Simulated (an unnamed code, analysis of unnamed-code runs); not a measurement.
**N-H pair in ZnSe: local vibrational mode against experiment**

Aim: the local vibrational mode of the N-H pair in ZnSe, to be set beside the measurement. Set-up: LDA, 64-site cell, LDA lattice, 420 eV, k: the single point 1/4 1/4 1/4. The model is a cell of 64 host atoms with N put on another atom's site and H put in between. The frequencies come from force constants among the defect atom and its neighbours, with the masses of the isotopes named. A local or semilocal functional is the cheapest first rung.

What was measured. N-H stretch, 1H: 3194 cm⁻¹ at 9 K, by FTIR absorption and Raman spectroscopy (quoted in “Hydrogen in Compound Semiconductors”, 1993, E.E. Haller, quoting earlier work). N-H wag, 1H: 783 cm⁻¹ at 9 K, by FTIR absorption and Raman spectroscopy (quoted in “Hydrogen in Compound Semiconductors”, 1993, E.E. Haller, quoting earlier work). The calculation is set beside it at the end.

Calculated with the unnamed code; plane-wave PAW DFT, LDA; relaxation of all atoms of a defect supercell.

## Step 1: The starting structure

The cell holds 65 atoms: 32 Zn, 31 Se, 1 N and 1 H. Cell: a = 11.135 Å, b = 11.135 Å, c = 11.135 Å, α = 90.0°, β = 90.0°, γ = 90.0°. It derives from ZnSe (space group F-43m). Nearest the centre at fractional (0.355, 0.355, 0.605): H65 at 0.38 Å, N16 at 0.63 Å, Zn12 at 2.48 Å, Zn57 at 2.56 Å, Zn42 at 2.56 Å, Zn27 at 2.56 Å, Se6 at 3.63 Å, Se7 at 3.63 Å.

The host's primitive cell comes from a first run (plane-wave PAW DFT, LDA; relaxation of the host's cell and atoms): vectors of 3.937, 3.937 and 3.937 Å. That is 21.57 Å³ an atom, 5.2 % under the diffraction cell's volume. The supercell is built on it.

## Step 2: Relaxation, charge 0

Every later number rests on the structure around the defect, so the atoms are relaxed at the host's lattice first.

relax/input.yaml

```yaml
relax:
  f_tol: 0.01
  max_steps: 80
  random_displacement: { amplitude: 0.02, seed: 789 }
crystal:
  lattice:
    - [11.13501269, 0.0, 0.0]
    - [0.0, 0.0, -11.13501269]
    - [0.0, 11.13501269, 0.0]
  atoms:
    - { symbol: Zn, position: [0.0, 0.0, 0.0] }
    - { symbol: Zn, position: [0.0, 0.25, 0.25] }
    - { symbol: Zn, position: [0.25, 0.0, 0.25] }
    - { symbol: Zn, position: [0.25, 0.25, 0.0] }
    - { symbol: Se, position: [0.125, 0.125, 0.125] }
    - { symbol: Se, position: [0.125, 0.375, 0.375] }
    - { symbol: Se, position: [0.375, 0.125, 0.375] }
    - { symbol: Se, position: [0.375, 0.375, 0.125] }
    - { symbol: Zn, position: [0.0, 0.0, 0.5] }
    - { symbol: Zn, position: [0.0, 0.25, 0.75] }
    - { symbol: Zn, position: [0.25, 0.0, 0.75] }
    - { symbol: Zn, position: [0.22666819, 0.22666819, 0.47666819] }
    - { symbol: Se, position: [0.125, 0.125, 0.625] }
    - { symbol: Se, position: [0.125, 0.375, 0.875] }
    - { symbol: Se, position: [0.375, 0.125, 0.875] }
    - { symbol: "N", position: [0.387959123, 0.387959123, 0.637959123] }
    - { symbol: Zn, position: [0.0, 0.5, 0.0] }
    - { symbol: Zn, position: [0.0, 0.75, 0.25] }
    - { symbol: Zn, position: [0.25, 0.5, 0.25] }
    - { symbol: Zn, position: [0.25, 0.75, 0.0] }
    - { symbol: Se, position: [0.125, 0.625, 0.125] }
    - { symbol: Se, position: [0.125, 0.875, 0.375] }
    - { symbol: Se, position: [0.375, 0.625, 0.375] }
    - { symbol: Se, position: [0.375, 0.875, 0.125] }
    - { symbol: Zn, position: [0.0, 0.5, 0.5] }
    - { symbol: Zn, position: [0.0, 0.75, 0.75] }
    - { symbol: Zn, position: [0.25, 0.5, 0.75] }
    - { symbol: Zn, position: [0.25, 0.75, 0.5] }
    - { symbol: Se, position: [0.125, 0.625, 0.625] }
    - { symbol: Se, position: [0.125, 0.875, 0.875] }
    - { symbol: Se, position: [0.375, 0.625, 0.875] }
    - { symbol: Se, position: [0.375, 0.875, 0.625] }
    - { symbol: Zn, position: [0.5, 0.0, 0.0] }
    - { symbol: Zn, position: [0.5, 0.25, 0.25] }
    - { symbol: Zn, position: [0.75, 0.0, 0.25] }
    - { symbol: Zn, position: [0.75, 0.25, 0.0] }
    - { symbol: Se, position: [0.625, 0.125, 0.125] }
    - { symbol: Se, position: [0.625, 0.375, 0.375] }
    - { symbol: Se, position: [0.875, 0.125, 0.375] }
    - { symbol: Se, position: [0.875, 0.375, 0.125] }
    - { symbol: Zn, position: [0.5, 0.0, 0.5] }
    - { symbol: Zn, position: [0.5, 0.25, 0.75] }
    - { symbol: Zn, position: [0.75, 0.0, 0.75] }
    - { symbol: Zn, position: [0.75, 0.25, 0.5] }
    - { symbol: Se, position: [0.625, 0.125, 0.625] }
    - { symbol: Se, position: [0.625, 0.375, 0.875] }
    - { symbol: Se, position: [0.875, 0.125, 0.875] }
    - { symbol: Se, position: [0.875, 0.375, 0.625] }
    - { symbol: Zn, position: [0.5, 0.5, 0.0] }
    - { symbol: Zn, position: [0.5, 0.75, 0.25] }
    - { symbol: Zn, position: [0.75, 0.5, 0.25] }
    - { symbol: Zn, position: [0.75, 0.75, 0.0] }
    - { symbol: Se, position: [0.625, 0.625, 0.125] }
    - { symbol: Se, position: [0.625, 0.875, 0.375] }
    - { symbol: Se, position: [0.875, 0.625, 0.375] }
    - { symbol: Se, position: [0.875, 0.875, 0.125] }
    - { symbol: Zn, position: [0.5, 0.5, 0.5] }
    - { symbol: Zn, position: [0.5, 0.75, 0.75] }
    - { symbol: Zn, position: [0.75, 0.5, 0.75] }
    - { symbol: Zn, position: [0.75, 0.75, 0.5] }
    - { symbol: Se, position: [0.625, 0.625, 0.625] }
    - { symbol: Se, position: [0.625, 0.875, 0.875] }
    - { symbol: Se, position: [0.875, 0.625, 0.875] }
    - { symbol: Se, position: [0.875, 0.875, 0.625] }
    - { symbol: H, position: [0.335271, 0.335271, 0.585271] }
basis:
  ecutwfc: 420
  xc_grid: 2
hamiltonian:
  xc: lda
kpoints:
  mp_grid: { grid: [1, 1, 1], shift: [0.25, 0.25, 0.25] }
scf:
  occupations: { method: fermi_dirac, width: 0.01 }
  max_iter: 120
output:
  forces: true
checkpoint:
  write: "../relax.run"
  compress: false
  write_wavefunctions: true
  write_every: 100000
```

On the command line:

```bash
dft run input.yaml --threads 4 --pin off --max-ram 7536MiB --backend cpu --events-out ev --progress --plain --runs-dir out
```

Numbers of over 12 decimals in the logs are rounded to 6 here.

The program printed:

```text
[... repeated set-up lines and file paths are left out, and long positions are rounded to six places ...]
Engine: dft, aarch64-unknown-linux-gnu
Pseudopotentials: kind: paw
Pseudopotential: Zn, paw, valence charge 12, recommended cutoff 420 eV (normal), Zn.paw
Pseudopotential: Se, paw, valence charge 16, recommended cutoff 420 eV (normal), Se.paw
Pseudopotential: N, paw, valence charge 5, recommended cutoff 420 eV (normal), N.paw
Pseudopotential: H, paw, valence charge 1, recommended cutoff 420 eV (normal), H.paw
Functional definition: SPW92
  exchange = slater_x
  correlation = pw_c
Crystal: 65 atoms, lattice volume = 1380.614 Å³
Basis set: ecut = 420 eV, 27081 PW (Γ), exchange–correlation on 150×150×150 points (8 copies of the dense FFT grid, shifted against one another)
Bands: 532, of which v1, the nominal top of the filled ones, is band 443 counted from 1 (442 counted from 0)
Symmetry: 1 space group operations
k-points: 1
Non-local potential: Zn, projectors of the file, l = 0: 2, l = 1: 2, l = 2: 3, l = 3: 1
Non-local potential: Se, projectors of the file, l = 0: 2, l = 1: 2, l = 2: 3, l = 3: 1
Non-local potential: N, projectors of the file, l = 0: 2, l = 1: 2, l = 2: 1
Non-local potential: H, projectors of the file, l = 0: 2, l = 1: 1
PAW form: soft (Blöchl's): semilocal exchange-correlation on the pseudo side does not see the compensation charge
PAW frozen core: Zn, regenerated for the run's functional, and the local potential with it (the file was generated under x = pbe(κ = 0.804, μ = 0.219515), c = pbe(β = 0.066725))
PAW frozen core: Se, regenerated for the run's functional, and the local potential with it (the file was generated under x = pbe(κ = 0.804, μ = 0.219515), c = pbe(β = 0.066725))
PAW frozen core: N, regenerated for the run's functional, and the local potential with it (the file was generated under x = pbe(κ = 0.804, μ = 0.219515), c = pbe(β = 0.066725))
PAW one-centre angular grid: Zn, 590 points (default); XC on 64 Gauss nodes
PAW one-centre angular grid: Se, 590 points (default); XC on 64 Gauss nodes
PAW one-centre angular grid: N, 110 points (default); XC on 64 Gauss nodes
PAW one-centre angular grid: H, 110 points (default); XC on 64 Gauss nodes
Initial density: superposition of atomic densities (neutral atoms: chi_scale 0, normalization atom), corrected by the library's trained network
Initial wavefunctions: pseudopotential atomic-orbital guess
Functional: x = slater, c = lda
SCF iter   1: F=—  HF=-271190.349944 eV  |F-HF|=—  |Δ(HF+E_count)|=         —  Δρ=5.79e-3  dr2=2.82e-1  ethr=1.77e-3  ⟨swp⟩=6.0  Hψ=2072  notcnv=0  defer=10
preconditioner: auto → Resta (q_TF=auto, 2.534 Å⁻¹)  ε∞=5.7  [insulator: Δε(μ)=2.159 eV  Ē_g=11.092 eV  σ=0.010 eV  W_gap=1.00  n_scr=388 (ndim 8)  ℏωp=24.0 eV  f_vac=0.104  D(μ)=0.00/eV (n_scr^D=0)  ε∞_Penn≈5.7]
SCF iter   2: F=—  HF=-271190.273894 eV  |F-HF|=—  |Δ(HF+E_count)|=   7.60e-2  Δρ=2.61e-3  dr2=7.76e-2  ethr=3.19e-5  ⟨swp⟩=2.0  Hψ=869  notcnv=0  defer=83
SCF iter   3: F=—  HF=-271190.261861 eV  |F-HF|=—  |Δ(HF+E_count)|=   1.20e-2  Δρ=1.81e-3  dr2=2.38e-2  ethr=8.76e-6  ⟨swp⟩=3.0  Hψ=734  notcnv=0  defer=83
SCF iter   4: F=—  HF=-271190.253840 eV  |F-HF|=—  |Δ(HF+E_count)|=   8.02e-3  Δρ=3.26e-4  dr2=1.55e-3  ethr=2.68e-6  ⟨swp⟩=2.0  Hψ=733  notcnv=0  defer=83
SCF iter   5: F=—  HF=-271190.252796 eV  |F-HF|=—  |Δ(HF+E_count)|=   1.04e-3  Δρ=1.27e-4  dr2=3.05e-4  ethr=1.75e-7  ⟨swp⟩=2.0  Hψ=730  notcnv=0  defer=83
SCF iter   6: F=—  HF=-271190.252857 eV  |F-HF|=—  |Δ(HF+E_count)|=   6.05e-5  Δρ=1.07e-4  dr2=1.67e-4  ethr=3.45e-8  ⟨swp⟩=2.0  Hψ=736  notcnv=0  defer=83
SCF iter   7: F=—  HF=-271190.252835 eV  |F-HF|=—  |Δ(HF+E_count)|=   2.14e-5  Δρ=1.91e-5  dr2=6.14e-6  ethr=1.88e-8  ⟨swp⟩=3.0  Hψ=737  notcnv=0  defer=83
SCF iter   8: F=-271190.252836 eV  HF=-271190.252837 eV  |F-HF|=7.80e-7  |Δ(HF+E_count)|=   1.71e-6  Δρ=6.00e-6  dr2=4.77e-7  ethr=2.82e-10  ⟨swp⟩=6.0  Hψ=2021  notcnv=0
SCF 1 converged in 8 iterations: F = -271190.252836 eV  dr2 = 4.77e-7
  greatest PAW one-centre occupation: 1.000 electrons in one spin orbital (limit 2), on the Se atom at site 6 (counted from 0), in its partial waves of l = 2
relax step   1: F+E_penalty+E_count = -271190.25283636 eV  Δ(F+E_penalty+E_count) = +0.000e0 eV  max|allowed force component| = 1.608e0 eV/Å  Δτ_max = 0.0000 Å  (8 SCF iters, dr2 threshold 2.50e-6 eV, accepted)
[... the SCF cycles and remarks between the steps are left out from here to the last step ...]
relax step   2: F+E_penalty+E_count = -271191.50552664 eV  Δ(F+E_penalty+E_count) = -1.253e0 eV  max|allowed force component| = 1.036e0 eV/Å  Δτ_max = 0.1996 Å  (7 SCF iters, dr2 threshold 1.00e-4 eV, accepted)
relax step   3: F+E_penalty+E_count = -271191.92500188 eV  Δ(F+E_penalty+E_count) = -4.195e-1 eV  max|allowed force component| = 3.840e-1 eV/Å  Δτ_max = 0.1949 Å  (7 SCF iters, dr2 threshold 6.70e-5 eV, accepted)
relax step   4: F+E_penalty+E_count = -271191.96413012 eV  Δ(F+E_penalty+E_count) = -3.913e-2 eV  max|allowed force component| = 5.249e-1 eV/Å  Δτ_max = 0.1833 Å  (6 SCF iters, dr2 threshold 2.03e-5 eV, accepted)
relax step   5: F+E_penalty+E_count = -271191.97872243 eV  Δ(F+E_penalty+E_count) = -1.459e-2 eV  max|allowed force component| = 3.049e-1 eV/Å  Δτ_max = 0.0471 Å  (6 SCF iters, dr2 threshold 3.79e-5 eV, accepted)
relax step   6: F+E_penalty+E_count = -271191.98418923 eV  Δ(F+E_penalty+E_count) = -5.467e-3 eV  max|allowed force component| = 3.491e-2 eV/Å  Δτ_max = 0.0309 Å  (4 SCF iters, dr2 threshold 3.14e-5 eV, accepted)
relax step   7: F+E_penalty+E_count = -271191.98420241 eV  Δ(F+E_penalty+E_count) = -1.318e-5 eV  max|allowed force component| = 3.527e-2 eV/Å  Δτ_max = 0.0000 Å  (5 SCF iters, accepted)
SCF iter   1: F=—  HF=-271191.985803 eV  |F-HF|=—  |Δ(HF+E_count)|=         —  Δρ=2.17e-4  dr2=3.24e-4  ethr=4.44e-7  ⟨swp⟩=6.0  Hψ=1324  notcnv=0  defer=83
SCF iter   2: F=—  HF=-271191.985685 eV  |F-HF|=—  |Δ(HF+E_count)|=   1.18e-4  Δρ=1.07e-4  dr2=7.50e-5  ethr=3.66e-8  ⟨swp⟩=2.0  Hψ=866  notcnv=0  defer=83
SCF iter   3: F=—  HF=-271191.984601 eV  |F-HF|=—  |Δ(HF+E_count)|=   1.08e-3  Δρ=1.65e-5  dr2=2.98e-6  ethr=8.47e-9  ⟨swp⟩=2.0  Hψ=848  notcnv=0  defer=83
SCF iter   4: F=—  HF=-271191.984601 eV  |F-HF|=—  |Δ(HF+E_count)|=   1.42e-7  Δρ=1.26e-5  dr2=1.52e-6  ethr=3.36e-10  ⟨swp⟩=3.0  Hψ=880  notcnv=0  defer=83
SCF iter   5: F=—  HF=-271191.984600 eV  |F-HF|=—  |Δ(HF+E_count)|=   6.95e-7  Δρ=2.26e-6  dr2=1.12e-7  ethr=1.72e-10  ⟨swp⟩=2.0  Hψ=735  notcnv=0  defer=83
SCF iter   6: F=-271191.984600 eV  HF=-271191.984600 eV  |F-HF|=1.40e-8  |Δ(HF+E_count)|=   1.72e-8  Δρ=1.16e-6  dr2=2.89e-8  ethr=1.13e-11  ⟨swp⟩=4.0  Hψ=1807  notcnv=0
SCF 8 converged in 6 iterations: F = -271191.984600 eV  dr2 = 2.89e-8
relax step   8: F+E_penalty+E_count = -271191.98460000 eV  Δ(F+E_penalty+E_count) = -3.976e-4 eV  max|allowed force component| = 5.736e-3 eV/Å  Δτ_max = 0.0043 Å  (6 SCF iters, accepted)
NSCF: frozen V_eff on 1 k-points
the band table was solved once a step of the walk had ended and its energy, with any forces and stress, was formed, with the checks that follow a solve (1576 applications of the Hamiltonian). They found nothing against the state; [...]
SCF converged after 6 iterations
Free energy (F): -271191.984600 eV
Harris-Foulkes:  -271191.984600 eV  (|F-HF|=1.40e-8)
Internal energy: -271191.984600 eV  (E = F + TS)
E sigma→0 (E₀):  -271191.984600 eV
Fermi energy:    8.044026 eV
--- Per-component energies (eV) ---
  E_band       = -11799.488611
  E_kinetic    = 8084.174128
  E_local      = -136810.881655  (includes V_loc(G=0)·N_el)
  E_nonlocal   = 1515.330849
  E_hartree    = 63205.106031
  E_xc         = -7632.260239
  E_vxc        = -4874.300925  (∫ρ·V_xc dr)
  E_paw        = -112947.119727  (= ΣΔE_a)
  E_vpaw       = -6123.984807  (= ΣTr[D̂ρ^β])
  E_aug_tail   = -0.031097  (compensation charges beyond the density's cutoff)
  E_ewald      = -86724.949686
  E_core_change = 118.646797  (= ΣΔE_core)
  E_smearing   = -0.000000  (= −TS)
  E_closure    = 0.000000  (closes the sum)
  Σ components = -271191.984600   (vs F -271191.984600, Δ=0.00e0)
--- Forces (eV/Å), atoms counted from 1 ---
  atom   1  Zn     0.00073631     0.00001094    -0.00078079
  atom   2  Zn     0.00107580     0.00109297     0.00057463
  [... 3 atoms left out ...]
  atom   6  Se     0.00049313     0.00054711    -0.00079280
  atom   7  Se     0.00126562     0.00031334    -0.00055491
  [... 4 atoms left out ...]
  atom  12  Zn    -0.00002065    -0.00011608    -0.00013510
  atom  13  Se     0.00064716     0.00144221    -0.00041044
  [... 2 atoms left out ...]
  atom  16  N     -0.00393586    -0.00332138     0.00573573
  [... 6 atoms left out ...]
  atom  23  Se     0.00036445     0.00051407    -0.00069704
  [... 3 atoms left out ...]
  atom  27  Zn    -0.00059627    -0.00053786     0.00036205
  [... 14 atoms left out ...]
  atom  42  Zn    -0.00109648    -0.00105168    -0.00049410
  [... 14 atoms left out ...]
  atom  57  Zn    -0.00020065    -0.00137757    -0.00002965
  [... 7 atoms left out ...]
  atom  65  H      0.00523382     0.00542483    -0.00571286
  max |Σ_I F_I| component: 9.56e-6 eV/Å
--- Band table (eV) ---
  k-point 0: bands = ["-40.3087", "-40.3085", "-40.3085", "-40.3017", [... 524 left out ...] "14.1540", "14.2379", "14.2380", "14.2601"]
--- Relaxed structure (8 steps of the walk, 8 accepted, 0 SCFs on fresh bases) ---
  F+E_penalty+E_count = -271191.98460000 eV   max|allowed force component| = 5.736e-3 eV/Å
  atoms:
    - { symbol: Zn, position: [1.1434144288272236e-5, 8.487173909528448e-6, -0.000700] }
    - { symbol: Zn, position: [-0.003847, 0.250016, 0.246253] }
    [... 3 atoms left out ...]
    - { symbol: Se, position: [0.121644, 0.378015, 0.371737] }
    - { symbol: Se, position: [0.378008, 0.121645, 0.371745] }
    [... 4 atoms left out ...]
    - { symbol: Zn, position: [0.217512, 0.217520, 0.467616] }
    - { symbol: Se, position: [0.121640, 0.121645, 0.628109] }
    [... 2 atoms left out ...]
    - { symbol: N, position: [0.390576, 0.390567, 0.640674] }
    [... 6 atoms left out ...]
    - { symbol: Se, position: [0.378255, 0.618711, 0.382517] }
    [... 3 atoms left out ...]
    - { symbol: Zn, position: [0.277628, 0.485453, 0.735560] }
    [... 14 atoms left out ...]
    - { symbol: Zn, position: [0.485474, 0.277616, 0.735569] }
    [... 14 atoms left out ...]
    - { symbol: Zn, position: [0.485468, 0.485456, 0.527743] }
    [... 7 atoms left out ...]
    - { symbol: H, position: [0.336734, 0.336694, 0.586816] }
```

Run time: 5 min. Hardware: 4 threads of Arm Neoverse V2, shared host; peak memory 4 GiB; 19 min of CPU time.

Relaxation path:

```tsv
step	energy less that of the first step (eV)	largest force component (eV/Å)
1	0.0000	1.6082
2	-1.2527	1.0355
3	-1.6722	0.3840
4	-1.7113	0.5249
5	-1.7259	0.3049
6	-1.7314	0.0349
7	-1.7314	0.0353
8	-1.7318	0.0057
```

The atoms that moved most (Å, from the sites as typed, ahead of the random displacement):

```tsv
atom	dx	dy	dz	length
Zn57	-0.162	0.308	0.162	0.384
Zn27	0.308	-0.162	0.162	0.384
Zn42	-0.162	-0.162	-0.307	0.383
Zn12	-0.102	-0.102	0.102	0.177
Se23	0.036	0.083	0.070	0.114
Se29	0.083	0.036	0.070	0.114
Se38	-0.070	0.082	-0.036	0.114
Se45	-0.070	0.036	-0.083	0.114
```

The atoms nearest to the centre after the run:

```tsv
atom	distance (Å)
H65	0.355
N16	0.684
Zn57	2.226
Zn27	2.227
Zn42	2.227
Zn12	2.654
Se7	3.685
Se6	3.685
Se13	3.686
```

Neighbours of the added atoms: H65: N16 1.04, Zn12 2.30, Zn57 2.43 Å.

Read from the output:

```
free energy : -271191.9846 eV
```

The relaxation ends 27 meV an atom lower than the displaced start, with a largest force component of 0.0057 eV/Å.

(Continued in part 2 of 2.)

[Logs are printed without paths, hosts, clocks, repeated set-up lines and the standing remarks that a program may print on its own settings, such as how far it seeks lower states.]

[Hosts, paths, dates, database ids (printed as entryN), source tags and the programs' standing remarks are cut or masked in the printed files.]

[For some hosts the program warned that the k-mesh of the response run may be too coarse for force constants and the static dielectric constant; such warnings are not shown here.]
